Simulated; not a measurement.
**LuP (zincblende structure)**

The computed numbers are results of r²SCAN, scalar-relativistic (no spin polarisation) in a plane-wave PAW code at 500 eV, 6×6×6 k-mesh, Gaussian smearing of 0.05 eV; PAW files: the program's generated set soft_2.

```
Lu P
1.0
     0.00000    3.06863    3.06863
     3.06863    0.00000    3.06863
     3.06863    3.06863    0.00000
Lu P
1 1
Direct
  0.00000 0.00000 0.00000
  0.25000 0.25000 0.25000
```

This is a trial structure: such lanthanide and actinide compounds mostly take the rock-salt structure.

Cell and atoms are those of this level's equilibrium.

Elastic constants come from the stress of slightly strained cells with relaxed atoms, in GPa, Voigt order xx, yy, zz, yz, xz, xy in the Cartesian frame of the vectors above.

```
71.6 59.2 59.2  0.0  0.0  0.0
59.2 71.6 59.2  0.0  0.0  0.0
59.2 59.2 71.6  0.0  0.0  0.0
 0.0  0.0  0.0 18.1  0.0  0.0
 0.0  0.0  0.0  0.0 18.1  0.0
 0.0  0.0  0.0  0.0  0.0 18.1
```

Work out the Voigt, Reuss and Hill moduli.

Voigt: K = (C11 + C22 + C33 + 2(C12 + C13 + C23))/9 = 63 GPa, G = (C11 + C22 + C33 − C12 − C13 − C23 + 3(C44 + C55 + C66))/15 = 13.3 GPa. Reuss, from the compliances S = C⁻¹: K = 63 GPa, G = 10.2 GPa. Hill means: K = 63 GPa, G = 11.8 GPa.

And Young's modulus, Poisson's ratio, Pugh's ratio and the anisotropy?

E = 9KG/(3K + G) = 33 GPa, ν = (3K − 2G)/(6K + 2G) = 0.41, K/G = 5.37 (over the 1.75 that Pugh's rule, made for metals, takes as the line between brittle and ductile), universal anisotropy index 5G_V/G_R + K_V/K_R − 6 = 1.5. The eigenvalues of C are 12.4, 12.4, 18.1, 18.1, 18.1, 190 GPa, all positive.

What sound velocities and Debye temperature follow for a polycrystal?

With a density of 5.917 g/cm³ (mean mass 103.0 u, 28.90 Å³/atom), K = 63.4 and G = 11.79 GPa from the unrounded constants, v_l = √((K + 4G/3)/ρ) = 3660 m/s and v_t = √(G/ρ) = 1410 m/s. The mean [(1/v_l³ + 2/v_t³)/3]^(−1/3) is 1600 m/s, and θ_D = (ħ/k_B)(6π²/V)^(1/3) v_m ≈ 160 K, with V the volume an atom. This is the low-temperature, elastic estimate.

For a cubic crystal three numbers say it all: C11 = 71.6, C12 = 59.2, C44 = 18.1 GPa. K = (C11 + 2C12)/3 = 63.4 GPa. The two shear moduli are C44 and C′ = (C11 − C12)/2 = 6.2 GPa, so Zener's ratio C44/C′ is 2.93: the crystal is stiffest along ⟨111⟩ and softest along ⟨100⟩. The Cauchy pressure C12 − C44 is 41 GPa; pair forces would make it zero if every atom sat on a centre of inversion, which isn't so here, so internal relaxation also enters.

The equation of state, an independent route, gives B0 = 63 GPa, against 63 GPa here.

It ran for 24 s on 2 threads of AMD EPYC 9R45 96-Core Processor (Zen 5), with other jobs on the host, peak memory 0.62 GiB.

 Spin–orbit coupling, which matters for such heavy elements, is left out.
